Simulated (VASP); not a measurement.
# K₈F₇: nudged elastic band

K₈F₇, defect, 15 atoms in the cell. PBE, nudged elastic band; PAW potentials K_sv, F (PBE set).

Path: a F atom hops into a neighbouring F vacancy; Moving images: 1; Charge of the cell: 1.

## Input

INCAR.step1:
```
SYSTEM = K8F7
ALGO     = Normal         ! electronic algorithm
EDIFF    = 1E-6           ! SCF threshold, eV
EDIFFG   = -0.02          ! ionic threshold
ENCUT    = 400            ! plane-wave cutoff, eV
IBRION   = 2              ! ionic algorithm
ISIF     = 2              ! what is computed and relaxed
ISMEAR   = 0              ! smearing method
ISYM     = 0            
KPAR     = 8            
LASPH    = .True.         ! aspherical terms in the spheres
LCHARG   = .False.        ! write CHGCAR
LREAL    = .False.        ! projectors in reciprocal space
LWAVE    = .False.        ! write WAVECAR
NELECT   = 120.0        
NELM     = 100            ! most SCF steps
NSW      = 100            ! ionic steps
POTIM    = 0.5            ! step
PREC     = Normal         ! precision mode
SIGMA    = 0.05           ! smearing width, eV
```

INCAR.step3, as INCAR.step1 but for:
```
- EDIFFG = -0.02
- IBRION = 2
- ISIF = 2
- POTIM = 0.5
+ EDIFFG = -0.05
+ IBRION = 1
+ IMAGES = 1
+ POTIM = 0.3
+ SPRING = -5
```

KPOINTS:
```
k-points
0
Gamma
  3 3 3
```

00/POSCAR:
```
K8F7
1.0
    0.0000000000      5.3437000000      5.3437000000
    5.3437000000      0.0000000000      5.3437000000
    5.3437000000      5.3437000000      0.0000000000
K F
8 7
Direct
    0.0000001739      0.9999999705      0.0000000243
    0.9898837321      0.9898836319      0.5101172929
    0.9898837791      0.5101171326      0.9898836657
    0.9898827393      0.5101163794      0.5101163314
    0.5101172451      0.9898836833      0.9898835451
    0.5101161561      0.9898828119      0.5101164376
    0.5101162597      0.5101163101      0.9898827112
    0.4999999457      0.4999999474      0.4999999784
    0.2499999841      0.2500000327      0.7500000270
    0.2499999949      0.7500000259      0.2499999923
    0.2500000072      0.7500000282      0.7499999770
    0.7500000239      0.2500000539      0.2499999489
    0.7500000317      0.2499999882      0.7500000159
    0.7499999793      0.7499999995      0.2500000292
    0.7499999479      0.7500000045      0.7500000232
```

01/POSCAR:
```
K8F7
1.0
    0.0000000000      5.3437000000      5.3437000000
    5.3437000000      0.0000000000      5.3437000000
    5.3437000000      5.3437000000      0.0000000000
K F
8 7
Direct
   -0.0062596222      0.9938060149     -0.0110545952
    0.9938041592      0.9937425969      0.4901754495
    0.9525629482      0.5474371148      0.9841105645
    0.9908415640      0.5091584180      0.4813726556
    0.5476529828      0.9523470222      0.9825550483
    0.5091438762      0.9908560987      0.4852949589
    0.5062574134      0.5061958508      0.9777211499
    0.5061937853      0.5062597098      0.4764907578
    0.2493193038      0.2506806971      0.9833333996
    0.2495688277      0.7439140488      0.2365866851
    0.2504237583      0.7560641856      0.7300942709
    0.7439358467      0.2495762702      0.2365821579
    0.7560859833      0.2504311558      0.7300696081
    0.7499683073      0.7500316885      0.2391118783
    0.7505008661      0.7494991280      0.7275560108
```

02/POSCAR:
```
K8F7
1.0
    0.0000000000      5.3437000000      5.3437000000
    5.3437000000      0.0000000000      5.3437000000
    5.3437000000      5.3437000000      0.0000000000
K F
8 7
Direct
   -0.0101162247      0.9898835030     -0.0232160107
    1.0000000235      1.0000000777      0.4666667532
    0.9898827299      0.5101164723      0.9767829776
    0.9898835757      0.5101172760      0.4565503501
    0.5101164449      0.9898826397      0.9767830433
    0.5101172938      0.9898836741      0.4565503329
    0.4999999770      0.4999998393      0.9666665774
    0.5101162740      0.5101163450      0.4565493207
    0.2500000223      0.2499999943      1.2166666719
    0.2499999679      0.7499999988      0.2166666652
    0.2499999867      0.7500000256      0.7166666495
    0.7499999917      0.2500000143      0.2166666701
    0.7500000098      0.2500000224      0.7166666531
    0.7499999451      0.7500000711      0.2166666801
    0.7499999825      0.7500000464      0.7166666657
```

POSCAR.step1:
```
K8F7
1.0
    0.0000000000      5.3437000000      5.3437000000
    5.3437000000      0.0000000000      5.3437000000
    5.3437000000      5.3437000000      0.0000000000
K F
8 7
Direct
    0.0000000000      0.0000000000      0.0000000000
    0.0000000000      0.0000000000      0.5000000000
    0.0000000000      0.5000000000      0.0000000000
    0.0000000000      0.5000000000      0.5000000000
    0.5000000000      0.0000000000      0.0000000000
    0.5000000000      0.0000000000      0.5000000000
    0.5000000000      0.5000000000      0.0000000000
    0.5000000000      0.5000000000      0.5000000000
    0.2500000000      0.2500000000      0.7500000000
    0.2500000000      0.7500000000      0.2500000000
    0.2500000000      0.7500000000      0.7500000000
    0.7500000000      0.2500000000      0.2500000000
    0.7500000000      0.2500000000      0.7500000000
    0.7500000000      0.7500000000      0.2500000000
    0.7500000000      0.7500000000      0.7500000000
```

POSCAR.step2:
```
K8F7
1.0
    0.0000000000      5.3437000000      5.3437000000
    5.3437000000      0.0000000000      5.3437000000
    5.3437000000      5.3437000000      0.0000000000
K F
8 7
Direct
    0.0000000000      0.0000000000      0.0000000000
    0.0000000000      0.0000000000      0.5000000000
    0.0000000000      0.5000000000      0.0000000000
    0.0000000000      0.5000000000      0.5000000000
    0.5000000000      0.0000000000      0.0000000000
    0.5000000000      0.0000000000      0.5000000000
    0.5000000000      0.5000000000      0.0000000000
    0.5000000000      0.5000000000      0.5000000000
    0.2500000000      0.2500000000      1.2500000000
    0.2500000000      0.7500000000      0.2500000000
    0.2500000000      0.7500000000      0.7500000000
    0.7500000000      0.2500000000      0.2500000000
    0.7500000000      0.2500000000      0.7500000000
    0.7500000000      0.7500000000      0.2500000000
    0.7500000000      0.7500000000      0.7500000000
```

Commands (each step's output is kept before the next begins):
```
cat potpaw_PBE.64/K_sv/POTCAR potpaw_PBE.64/F/POTCAR > POTCAR
cp INCAR.step1 INCAR
cp POSCAR.step1 POSCAR
mpirun -np 8 vasp_std > vasp.out
cp POSCAR.step2 POSCAR
mpirun -np 8 vasp_std > vasp.out
# 00 and 02 hold the relaxed ends; the images between are interpolated (pair-distance (IDPP))
cp INCAR.step3 INCAR
mpirun -np 8 vasp_std > vasp.out
```

## Result

- Barrier (eV): 0.729
- Barrier of the reverse step (eV): 0.729
- Energy of the second end over the first (eV): 0.000
- Top of the path (share of its length): 0.50
- Length of the path (Å): 4.09
- Steps of the band: 13
- Ionic steps, all stages: 21
- Electronic steps, all stages: 185

Energy along the relaxed band:

| Image | Distance along the path (Å) | Energy above the first end (eV) | Slope along the path (eV/Å) | Largest force across the path (eV/Å) |
|---|---|---|---|---|
| 0 | 0.000 | 0.000 | relaxed end |  |
| 1 | 2.043 | 0.729 | -0.001 | 0.047 |
| 2 | 4.087 | 0.000 | relaxed end |  |

The cell is KF (16 atoms) with one F atom missing.

The two ends have the same energy within 0.01 eV.

Limits: the cell holds 15 atoms, so the vacancy or interstitial meets its own images and the barrier isn't that of a lone defect; the cell is charged against a uniform background; the barrier compares two equally charged cells; the middle image stays on the straight, symmetric line between the sites; a way around it wasn't tried; a single image in the middle can't show two humps with a dip between them, and says nothing of the springs.

VASP 6.6.1 took 364 s on 8 cores (Intel Xeon Platinum 8375C @ 2.90GHz (Ice Lake)), a shared host.
